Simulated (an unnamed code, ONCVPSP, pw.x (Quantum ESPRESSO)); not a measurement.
**osmium: does the ONCV potential hold in the solid?**

ONCVPSP 4.0.1.1 (patched build) input, shortened (lines: element, Z, core and valence counts, functional; n l f; lmax; l rc ep ncon nbas qcut; lloc lpopt rc5 dvloc0; l nproj debl; icmod fcfact rcfact), PBEsol, scalar-relativistic:

```
  Os 76.00   10    4  -116133      upf
    1    0    2.00
    2    0    2.00
    2    1    6.00
    3    0    2.00
    3    1    6.00
    3    2   10.00
    4    0    2.00
    4    1    6.00
    4    2   10.00
    4    3   14.00
    5    0    2.00
    5    1    6.00
    5    2    6.50
    6    0    1.50
    2
    0    1.60    0.00    4    7    9.50
    1    1.85    0.00    5   10    6.10
    2    1.50    0.00    4    9    5.60
    4    5    1.15    2.00
    0    2    0.60
    1    2    2.20
    2    3    3.20
    3    2.25    1.35
```

Crystal test: diamond Os in pw.x 7.5, no spin, 8³ k-points, Fermi–Dirac smearing 0.01 Ry, cutoffs 80/320 Ry. The reference is all-electron LAPW (unnamed code) with the same functional, mesh and smearing; V0 and B0 come from Birch–Murnaghan fits to the pressures at five volumes. Errors are pseudo minus all-electron; Δ is the rms difference of the E(V) curves that follow from these fits, minima aligned, over ±6 % about the mean V0. Mesh and smearing are coarse, so the numbers serve the comparison and aren't converged zero-temperature values; the lattice is a test structure that the element need not adopt.

```csv
V (Å³/atom),P all-electron (GPa),P pseudo (GPa)
19.782,12.87,9.55
20.302,6.02,3.03
20.823,0.05,-2.65
21.344,-5.14,-7.58
21.864,-9.66,-11.87
```

All-electron: a0 = 5.503 Å (V0 = 20.83 Å³/atom), B0 = 222.1 GPa.

Pseudopotential: mean pressure error (GPa): -2.73; a0 (Å): 5.480; a0 error (%): -0.41; B0 error (%): +0.6; Δ (meV/atom): 12.6.

Question: At the middle volume, how do free energy and pressure move when the wave cutoff is lowered (ecutrho kept at four times it)?

Answer:

```
cutoff (Ry)  shift of F (meV/atom)  shift of P (GPa)
         36                +2008.8            -51.54
         48                 +335.7            -12.95
         64                  +15.9             -1.13
```

The run at the middle volume (29 k-points, 8 iterations) took about 78 s on one core of a shared host (Neoverse-N1, 64 threads, 124 GiB, load 57).
